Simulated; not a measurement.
# K2S: response at fixed volumes

This session takes K2S and sets out to find the volume at zero pressure and see how it responds at chosen volumes.

Computed with an electronic-structure code (DFT LDA, scalar-relativistic, plane waves, PAW, unless a step's input says otherwise).

**1. The structure to begin with**

The structure is cubic, space group Fm-3m (No. 225). The conventional cell has a = 7.064 Å, b = 7.064 Å, c = 7.064 Å, α = 90.00°, β = 90.00°, γ = 90.00°. S (site symmetry m-3m) is surrounded by 8 K at 3.06 Å. K (site symmetry -43m) is surrounded by 4 S at 3.06 Å.

Coordinates:

```cif
data_structure
_symmetry_space_group_name_H-M 'Fm-3m'
_symmetry_Int_Tables_number 225
_cell_length_a 7.0645
_cell_length_b 7.0645
_cell_length_c 7.0645
_cell_angle_alpha 90.000
_cell_angle_beta 90.000
_cell_angle_gamma 90.000
_cell_volume 352.56
loop_
_atom_site_label
_atom_site_type_symbol
_atom_site_symmetry_multiplicity
_atom_site_Wyckoff_symbol
_atom_site_fract_x
_atom_site_fract_y
_atom_site_fract_z
_atom_site_occupancy
S1 S 4 a 0.00000 0.00000 0.00000 1
K1 K 8 c 0.25000 0.75000 0.75000 1
```

The cell was made up by rule, so the compound may not exist in this form.

This is a trial structure, the antifluorite prototype, and another one may lie lower.

**2. Seeking zero pressure, try 1**

File input.yaml:

```yaml
crystal:
  lattice:
    - [0.0, 3.5322289469, 3.5322289469]
    - [3.5322289469, 0.0, 3.5322289469]
    - [3.5322289469, 3.5322289469, 0.0]
  atoms:
    - { symbol: S, position: [0.0, 0.0, 0.0] }
    - { symbol: K, position: [0.25, 0.25, 0.25] }
    - { symbol: K, position: [0.75, 0.75, 0.75] }
basis:
  ecutwfc: 420
kpoints:
  mp_grid: { grid: [4, 4, 4] }
hamiltonian:
  xc: lda
scf:
  occupations: { method: gaussian, width: 0.05 }
output:
  forces: true
  stress: true
  eigenvalues: true
```

On the command line:

```
$ dft run input.yaml --threads 1 --pin off --max-ram 1228MiB --backend cpu --events-out ev --progress --plain --runs-dir out
```

What it wrote, cut to the lines that bear on the results:

```text
[...]
SCF converged after 6 iterations
Free energy (F): -3865.423437 eV
[...]
E sigma→0 (E₀):  -3865.423437 eV
Fermi energy:    4.521096 eV
[...]
--- Forces (eV/Å), atoms counted from 1 ---
  atom   1  S     -0.00000000     0.00000000     0.00000000
  atom   2  K     -0.00000000     0.00000000     0.00000000
  atom   3  K     -0.00000000     0.00000000     0.00000000
[...]
--- Stress (GPa, compression-positive) ---
        1.402103      -0.000000      -0.000000
       -0.000000       1.402103      -0.000000
        0.000000       0.000000       1.402103
  P = ⅓ Tr σ = 1.4021 GPa (14.021 kbar)
--- Band table (eV; the first three rows and the last of 8) ---
  k-point 0: bands = ["-25.3610", "-25.2084", "-9.2106", "-9.2106", "-9.2106", "-8.8435", "-8.8435", "-8.8435", "-6.4175", "2.9251", "2.9251", "2.9251", "5.7384", "8.5369", "8.5369", "11.0480"]
[...]
```

It took 1.9 s on 1 thread of an Arm CPU, shared host; peak memory 0.34 GiB.

**3. Coarse point 2 of the search for the rest volume**

input.yaml, as its differences from that of step 2:

```diff
@@ -2,5 +2,5 @@
   lattice:
-    - [0.0, 3.5322289469, 3.5322289469]
-    - [3.5322289469, 0.0, 3.5322289469]
-    - [3.5322289469, 3.5322289469, 0.0]
+    - [0.0, 3.5459327909, 3.5459327909]
+    - [3.5459327909, 0.0, 3.5459327909]
+    - [3.5459327909, 3.5459327909, 0.0]
   atoms:
```

On the command line:

```
$ dft run input.yaml --threads 1 --pin off --max-ram 1228MiB --backend cpu --events-out ev --progress --plain --runs-dir out
```

What it wrote, cut to the lines that bear on the results:

```text
[...]
SCF converged after 6 iterations
Free energy (F): -3865.431360 eV
[...]
E sigma→0 (E₀):  -3865.431360 eV
Fermi energy:    4.418071 eV
[...]
--- Forces (eV/Å), atoms counted from 1 ---
  atom   1  S     -0.00000000     0.00000000     0.00000000
  atom   2  K      0.00000000     0.00000000     0.00000000
  atom   3  K      0.00000000     0.00000000    -0.00000000
[...]
--- Stress (GPa, compression-positive) ---
        1.066675      -0.000000       0.000000
       -0.000000       1.066675       0.000000
       -0.000000      -0.000000       1.066675
  P = ⅓ Tr σ = 1.0667 GPa (10.667 kbar)
--- Band table (eV; the first three rows and the last of 8) ---
  k-point 0: bands = ["-25.4631", "-25.3171", "-9.3082", "-9.3082", "-9.3082", "-8.9519", "-8.9519", "-8.9519", "-6.4928", "2.8525", "2.8525", "2.8525", "5.6216", "8.4546", "8.4546", "10.9206"]
[...]
```

It took 1.9 s on 1 thread of an Arm CPU, shared host; peak memory 0.34 GiB.

**4. Seeking zero pressure, try 3**

input.yaml, as its differences from that of step 3:

```diff
@@ -2,5 +2,5 @@
   lattice:
-    - [0.0, 3.5459327909, 3.5459327909]
-    - [3.5459327909, 0.0, 3.5459327909]
-    - [3.5459327909, 3.5459327909, 0.0]
+    - [0.0, 3.5954240894, 3.5954240894]
+    - [3.5954240894, 0.0, 3.5954240894]
+    - [3.5954240894, 3.5954240894, 0.0]
   atoms:
```

On the command line:

```
$ dft run input.yaml --threads 1 --pin off --max-ram 1228MiB --backend cpu --events-out ev --progress --plain --runs-dir out
```

What it wrote, cut to the lines that bear on the results:

```text
[...]
SCF converged after 6 iterations
Free energy (F): -3865.443413 eV
[...]
E sigma→0 (E₀):  -3865.443413 eV
Fermi energy:    4.061177 eV
[...]
--- Forces (eV/Å), atoms counted from 1 ---
  atom   1  S     -0.00000000     0.00000000    -0.00000000
  atom   2  K      0.00000000    -0.00000000     0.00000000
  atom   3  K      0.00000000     0.00000000     0.00000000
[...]
--- Stress (GPa, compression-positive) ---
       -0.005780      -0.000000      -0.000000
       -0.000000      -0.005780      -0.000000
        0.000000       0.000000      -0.005780
  P = ⅓ Tr σ = -0.0058 GPa (-0.058 kbar)
--- Band table (eV; the first three rows and the last of 8) ---
  k-point 0: bands = ["-25.8230", "-25.6985", "-9.6520", "-9.6520", "-9.6520", "-9.3325", "-9.3325", "-9.3325", "-6.7536", "2.6000", "2.6000", "2.6000", "5.2153", "8.1660", "8.1660", "10.4765"]
[...]
```

It took 2.1 s on 1 thread of an Arm CPU, shared host; peak memory 0.34 GiB.

Symmetry fixes shape and atoms, so only the volume is sought, on a coarse mesh:

| try | volume (Å³/atom) | pressure (GPa) |
| --- | --- | --- |
| 1 | 29.380 | 1.40 |
| 2 | 29.724 | 1.07 |
| 3 | 30.986 | -0.01 |

**5. Single point at 1.042 V0**

File input.yaml:

```yaml
crystal:
  lattice:
    - [0.0, 3.6451, 3.6451]
    - [3.6451, 0.0, 3.6451]
    - [3.6451, 3.6451, 0.0]
  atoms:
    - { symbol: S, position: [0.0, 0.0, 0.0] }
    - { symbol: K, position: [0.25, 0.25, 0.25] }
    - { symbol: K, position: [0.75, 0.75, 0.75] }
basis:
  ecutwfc: 420
kpoints:
  mp_grid: { grid: [6, 6, 6] }
hamiltonian:
  xc: lda
scf:
  occupations: { method: gaussian, width: 0.02 }
output:
  forces: true
  stress: true
  eigenvalues: true
```

On the command line:

```
$ dft run input.yaml --threads 1 --pin off --max-ram 1228MiB --backend cpu --events-out ev --progress --plain --runs-dir out
```

What it wrote, cut to the lines that bear on the results:

```text
Warning: RAYON_NUM_THREADS=1 ignored (pool sized by the plan → 1); use --threads N
[...]
Pseudopotentials: kind: paw
Pseudopotential: S, paw, valence charge 6, recommended cutoff 420 eV (normal), S.paw
Pseudopotential: K, paw, valence charge 9, recommended cutoff 420 eV (normal), K.paw
Functional definition: SPW92
[...]
Crystal: 3 atoms, lattice volume = 96.863 Å³
Basis set: ecut = 420 eV, 1917 PW (Γ)
Bands: 16, of which v1, the nominal top of the filled ones, is band 12 counted from 1 (11 counted from 0)
Symmetry: 48 space group operations
Space group: Fm-3m (ITA 225), of the structure as read, at distance tolerance 4.6e-5 Å
k-points: 16 of 216
[...]
SCF iter   1: F=—  HF=-3865.443061 eV  |F-HF|=—  |Δ(HF+E_count)|=         —  Δρ=5.41e-3  dr2=2.83e-2  ethr=1.77e-3  ⟨swp⟩=6.2  Hψ=1479  notcnv=0
[...]
SCF iter   6: F=-3865.432528 eV  HF=-3865.432528 eV  |F-HF|=3.37e-9  |Δ(HF+E_count)|=   8.96e-8  Δρ=2.32e-6  dr2=5.72e-9  ethr=4.17e-10  ⟨swp⟩=5.1  Hψ=1213  notcnv=0
[...]
SCF converged after 6 iterations
Free energy (F): -3865.432528 eV
[...]
E sigma→0 (E₀):  -3865.432528 eV
Fermi energy:    3.724302 eV
[...]
--- Forces (eV/Å), atoms counted from 1 ---
  atom   1  S     -0.00000000    -0.00000000     0.00000000
  atom   2  K      0.00000000    -0.00000000     0.00000000
  atom   3  K      0.00000000     0.00000000     0.00000000
[...]
--- Stress (GPa, compression-positive) ---
       -0.888456       0.000000       0.000000
        0.000000      -0.888456       0.000000
       -0.000000       0.000000      -0.888456
  P = ⅓ Tr σ = -0.8885 GPa (-8.885 kbar)
--- Band table (eV; the first three rows and the last of 16) ---
  k-point 0: bands = ["-26.1703", "-26.0642", "-9.9841", "-9.9841", "-9.9841", "-9.6979", "-9.6979", "-9.6979", "-7.0001", "2.3607", "2.3607", "2.3607", "4.8313", "7.8886", "7.8886", "10.0542"]
[...]
```

It took 3.4 s on 1 thread of an Arm CPU, shared host; peak memory 0.36 GiB.

**6. Phonons at Γ at 1.042 V0**

input.yaml, as its differences from that of step 5:

```diff
@@ -16,6 +16,9 @@
 scf:
-  occupations: { method: gaussian, width: 0.02 }
+  occupations: { method: fixed }
 output:
-  forces: true
-  stress: true
   eigenvalues: true
+phonons:
+  method: dfpt
+  dielectric: true
+  rigid_motions: translations
+  eigenvectors: true
```

On the command line:

```
$ dft run input.yaml --threads 1 --pin off --max-ram 1228MiB --backend cpu --events-out ev --progress --plain --runs-dir out
```

What it wrote:

```text
Warning: RAYON_NUM_THREADS=1 ignored (pool sized by the plan → 1); use --threads N
Engine: dft, aarch64-unknown-linux-gnu
[... 4 set-up lines as earlier in the session ...]
  exchange = slater_x
  correlation = pw_c
Crystal: 3 atoms, lattice volume = 96.863 Å³
Basis set: ecut = 420 eV, 1917 PW (Γ), exchange–correlation on 72×72×72 points (8 copies of the dense FFT grid, shifted against one another)
Bands: 16, of which v1, the nominal top of the filled ones, is band 12 counted from 1 (11 counted from 0)
[... 1 set-up line as earlier in the session ...]
k-points: 46 of 216 (irreducible under 4 space group operations, time reversal used)
Non-local potential: S, projectors of the file, l = 0: 2, l = 1: 2, l = 2: 2
Non-local potential: K, projectors of the file, l = 0: 3, l = 1: 2, l = 2: 2
PAW form: soft (Blöchl's): semilocal exchange-correlation on the pseudo side does not see the compensation charge
PAW frozen core: S, regenerated for the run's functional, and the local potential with it (the file was generated under x = pbe(κ = 0.804, μ = 0.2195149727645171), c = pbe(β = 0.06672455060314922))
PAW frozen core: K, regenerated for the run's functional, and the local potential with it (the file was generated under x = pbe(κ = 0.804, μ = 0.2195149727645171), c = pbe(β = 0.06672455060314922))
PAW one-centre angular grid: S, 110 points (default); XC on 64 Gauss nodes
PAW one-centre angular grid: K, 110 points (default); XC on 64 Gauss nodes
Initial density: superposition of atomic densities (neutral atoms: chi_scale 0, normalization atom), corrected by the library's trained network
Initial wavefunctions: pseudopotential atomic-orbital guess
Functional: x = slater, c = lda
SCF iter   1: F=—  HF=-3865.442737 eV  |F-HF|=—  |Δ(HF+E_count)|=         —  Δρ=5.41e-3  dr2=2.84e-2  ethr=1.77e-3  ⟨swp⟩=4.8  Hψ=3383  notcnv=0  defer=76
preconditioner: auto → none  [insulator: Δε(μ)=2.113 eV  Ē_g=13.727 eV  n_scr=14 (ndim 8)  ℏωp=16.9 eV  f_vac=0.130  ε∞_Penn≈2.5]
SCF iter   2: F=—  HF=-3865.433889 eV  |F-HF|=—  |Δ(HF+E_count)|=   8.85e-3  Δρ=2.66e-3  dr2=3.67e-3  ethr=1.18e-4  ⟨swp⟩=2.5  Hψ=1500  notcnv=0  defer=87
SCF iter   3: F=—  HF=-3865.432817 eV  |F-HF|=—  |Δ(HF+E_count)|=   1.07e-3  Δρ=1.18e-3  dr2=9.94e-4  ethr=1.53e-5  ⟨swp⟩=2.0  Hψ=1017  notcnv=0  defer=87
SCF iter   4: F=—  HF=-3865.432532 eV  |F-HF|=—  |Δ(HF+E_count)|=   2.85e-4  Δρ=1.57e-4  dr2=1.39e-5  ethr=4.14e-6  ⟨swp⟩=2.0  Hψ=872  notcnv=0  defer=80
SCF iter   5: F=—  HF=-3865.432532 eV  |F-HF|=—  |Δ(HF+E_count)|=   3.92e-8  Δρ=1.83e-5  dr2=1.67e-7  ethr=5.81e-8  ⟨swp⟩=2.0  Hψ=920  notcnv=0  defer=1
SCF iter   6: F=—  HF=-3865.432530 eV  |F-HF|=—  |Δ(HF+E_count)|=   1.62e-6  Δρ=2.31e-6  dr2=4.76e-9  ethr=6.98e-10  ⟨swp⟩=2.3  Hψ=1231  notcnv=0  defer=1
SCF iter   7: F=-3865.432530 eV  HF=-3865.432530 eV  |F-HF|=3.55e-11  |Δ(HF+E_count)|=   1.11e-9  Δρ=2.55e-7  dr2=6.00e-11  ethr=1.00e-12  ⟨swp⟩=6.4  Hψ=4994  notcnv=0
SCF 1 converged in 7 iterations: F = -3865.432530 eV  dr2 = 6.00e-11
NSCF: frozen V_eff on 2 k-points
DFPT response loops at Γ: preconditioner auto → none (the input reference at scf.mixing.eps_inf says where Resta's filter doesn't serve); β = 0.50; Broyden in place of MSR1
── the response to a field inside a basis, on 6×6×6 k-points: an SCF that follows is theirs, and a resumed run solves both again ──
Bands: 13, of which v1, the nominal top of the filled ones, is band 12 counted from 1 (11 counted from 0)
k-points: 28 of 216 (irreducible under 12 space group operations)
Initial density: handed on by an earlier stage of this run
Initial wavefunctions: pseudopotential atomic-orbital guess (no wavefunctions were taken with the density)
Eigensolver: Dense (28 Hₖ)
SCF iter   1: F=—  HF=-3865.430865 eV  |F-HF|=—  |Δ(HF+E_count)|=         —  Δρ=5.40e-5  dr2=4.09e-7  ethr=1.00e-1
preconditioner: auto → none  [insulator: Δε(μ)=2.386 eV  Ē_g=12.220 eV  n_scr=14 (ndim 8)  ℏωp=16.9 eV  f_vac=0.120  ε∞_Penn≈2.9]
SCF iter   2: F=-3865.430866 eV  HF=-3865.430866 eV  |F-HF|=9.13e-8  |Δ(HF+E_count)|=   2.50e-7  Δρ=2.67e-5  dr2=9.32e-8  ethr=1.70e-9
SCF 1 converged in 2 iterations: F = -3865.430866 eV  dr2 = 9.32e-8
DFPT response loops at Γ: mixed as the last ones told, above
SCF converged after 7 iterations
Free energy (F): -3865.432530 eV
Harris-Foulkes:  -3865.432530 eV  (|F-HF|=3.55e-11)
Internal energy: -3865.432530 eV  (E = F + TS)
E sigma→0 (E₀):  -3865.432530 eV
Fermi energy:    2.616986 eV
--- Per-component energies (eV) ---
  E_band       = -222.585974
  E_kinetic    = 615.332304
  E_local      = -1349.400972  (includes V_loc(G=0)·N_el)
  E_nonlocal   = 60.309989
  E_hartree    = 466.763399
  E_xc         = -362.909837
  E_vxc        = -415.731107  (∫ρ·V_xc dr)
  E_paw        = -2054.228073  (= ΣΔE_a)
  E_vpaw       = -66.623036  (= ΣTr[D̂ρ^β])
  E_aug_tail   = -0.000004  (compensation charges beyond the density's cutoff)
  E_ewald      = -1241.967534
  E_core_change = 0.668197  (= ΣΔE_core)
  E_smearing   = -0.000000  (= −TS)
  E_closure    = -0.000000  (closes the sum)
  Σ components = -3865.432530   (vs F -3865.432530, Δ=0.00e0)
--- Band table (eV; the first three rows and the last of 46) ---
  k-point 0: bands = ["-26.1703", "-26.0643", "-9.9841", "-9.9841", "-9.9841", "-9.6979", "-9.6979", "-9.6979", "-7.0002", "2.3607", "2.3607", "2.3607", "4.8313", "7.8886", "7.8886", "10.0542"]
  k-point 1: bands = ["-26.1629", "-26.0711", "-9.9784", "-9.9678", "-9.9678", "-9.7550", "-9.7198", "-9.7198", "-6.9301", "2.1680", "2.4008", "2.4008", "5.4197", "7.9410", "7.9410", "9.4587"]
  k-point 2: bands = ["-26.1428", "-26.0898", "-9.9780", "-9.9211", "-9.9211", "-9.8489", "-9.7776", "-9.7776", "-6.8016", "1.9711", "2.4822", "2.4822", "6.4689", "8.1328", "8.1328", "8.4692"]
  k-point 45: bands = ["-26.1155", "-26.1155", "-10.1784", "-10.0637", "-9.8663", "-9.8630", "-9.6658", "-9.6611", "-6.7007", "2.1161", "2.2603", "2.5795", "6.3055", "8.1709", "8.3959", "8.8713"]
--- Phonons (Γ-DFPT): 2 representative perturbations + reference, on 46 of 216 k-points (Σ response iterations 6) ---
  k mesh reduced under 4 symmetry operations, with k and −k counted as one. Each operation leaves every solved perturbation unchanged. A smaller set is not considered because the run solves the response to a homogeneous field
  ASR residual: 1.756e-4 → 0.000e0 eV/Å²; symmetrization residual: 1.890e-6 eV/Å²
  ASR residual per site (eV/Å²): 5.25e-5 1.76e-4 1.76e-4
  Γ frequencies (cm⁻¹): 0.00 0.00 0.00 126.52 126.52 126.52 167.01 167.01 167.01
  ε∞ (high-frequency dielectric tensor):
        3.227187    -0.000000     0.000000
       -0.000000     3.227187    -0.000000
        0.000000    -0.000000     3.227187
  ε⁰ (static dielectric tensor: ions relaxed, cell fixed):
        6.153980    -0.000000    -0.000000
       -0.000000     6.153980     0.000000
       -0.000000     0.000000     6.153980
  ε⁰ − ε∞ (ionic part):
        2.926793    -0.000000    -0.000000
       -0.000000     2.926793     0.000000
       -0.000000     0.000000     2.926793
  softest optical mode at Γ: 126.52 cm⁻¹; the repairs (sum rule, projections) moved no ω² at Γ by more than (1.17 cm⁻¹)²
  Born effective charges Z* (e; rows j = field, columns β = displacement):
    site 0:
        -1.91157   -0.00000    0.00000
         0.00000   -1.91157    0.00000
        -0.00000    0.00000   -1.91157
    site 1:
         0.95578    0.00000   -0.00000
        -0.00000    0.95578   -0.00000
         0.00000   -0.00000    0.95578
    site 2:
         0.95578    0.00000   -0.00000
        -0.00000    0.95578   -0.00000
         0.00000   -0.00000    0.95578
  Z* charge neutrality: 1.060e-3 e pre-enforcement
  solved inside a basis spanned on kpoints, on 6×6×6 k-points, its susceptibility summed on 10×10×10: ε∞ is read to err by 7.0e-3, Z* by 9.9e-3 e (field_mesh: kpoints solves on kpoints); Z* is corrected for what the basis lacks
  optical modes at Γ without the LO–TO term, one row a degenerate level:
      ω (cm⁻¹)  modes    IR ((D/Å)²/amu)
        126.52      3             0.0000
        167.01      3            11.1229
  optical modes at Γ + LO–TO along q̂ = [1.0000, 0.0000, 0.0000]:
      ω (cm⁻¹)  modes    IR ((D/Å)²/amu)
        126.52      3             0.0000
        167.01      2             7.4152
        230.63      1             3.7076
  optical modes at Γ + LO–TO along q̂ = [0.0000, 1.0000, 0.0000]:
      ω (cm⁻¹)  modes    IR ((D/Å)²/amu)
        126.52      3             0.0000
        167.01      2             7.4152
        230.63      1             3.7076
  optical modes at Γ + LO–TO along q̂ = [0.0000, 0.0000, 1.0000]:
      ω (cm⁻¹)  modes    IR ((D/Å)²/amu)
        126.52      3             0.0000
        167.01      2             7.4152
        230.63      1             3.7076
```

Wall time 2 min (1 thread of an Arm CPU, shared host); peak memory 0.62 GiB.

The optical modes at Γ, the three translations left out and without the macroscopic field of LO modes (i: imaginary):

| cm⁻¹ | modes | IR intensity ((D/Å)²/amu) |
| --- | --- | --- |
| 127 | 3 | 0.00 |
| 167 | 3 | 11.12 |

Displacements in the lowest optical mode (127 cm⁻¹), eigenvector over the root of the mass, scaled so that the longest move is 1. It is one member of a degenerate level, so its direction within the level is arbitrary.

| atom | x | y | z |
| --- | --- | --- | --- |
| S1 | 0.00 | 0.00 | 0.00 |
| K2 | -0.03 | -0.06 | 1.00 |
| K3 | 0.03 | 0.06 | -1.00 |

Displacements in the highest mode (167 cm⁻¹), eigenvector over the root of the mass, scaled so that the longest move is 1. It is one member of a degenerate level, so its direction within the level is arbitrary.

| atom | x | y | z |
| --- | --- | --- | --- |
| S1 | 0.00 | 0.00 | 1.00 |
| K2 | 0.00 | 0.00 | -0.41 |
| K3 | 0.00 | 0.00 | -0.41 |

Diagonal Born charges in e, distinct sites:

| atom | Z*xx | Z*yy | Z*zz | mean |
| --- | --- | --- | --- | --- |
| S1 | -1.91 | -1.91 | -1.91 | -1.91 |
| K2 | 0.96 | 0.96 | 0.96 | 0.96 |

Each polar mode adds Δε = (4.92064×10⁷/V)·S/ν² along x (S its oscillator strength in e²/amu, ν in cm⁻¹, V = 96.86 Å³):

| ν (cm⁻¹) | S_xx | Δε |
| --- | --- | --- |
| 167.0 | 0.1607 | 2.93 |

The sum is 2.93; with ε∞,xx = 3.23 that makes 6.15, and the run's static tensor has 6.15.

For a wave vector along x the longitudinal modes lie at 231 cm⁻¹. The Lyddane–Sachs–Teller product Π(ν_LO/ν_TO)² = 1.91 matches ε0/ε∞ = 1.91.

**7. Results**

| quantity | value |
| --- | --- |
| reference volume V0, last point of the coarse search | 30.99 Å³/atom at 0.0 GPa |
| pressure, gap at 1.042 V0 | -0.9 GPa, 2.21 eV |
| optical modes at Γ (without the LO field) | 127 to 167 cm⁻¹ |
| ε∞, principal values | 3.23 |
| ε0 with the ions free | 6.2 |
| mean Born charges | S -1.91, K +0.96 e |
| LO modes for q along x | 231 cm⁻¹ |

**Reading.** No zone-centre mode is imaginary. That tests stability at Γ alone. The ions give 48 % of the static dielectric constant.

The gaps are Kohn-Sham values of a semilocal functional, not quasiparticle or optical gaps. Such gaps usually fall short of the measured ones.
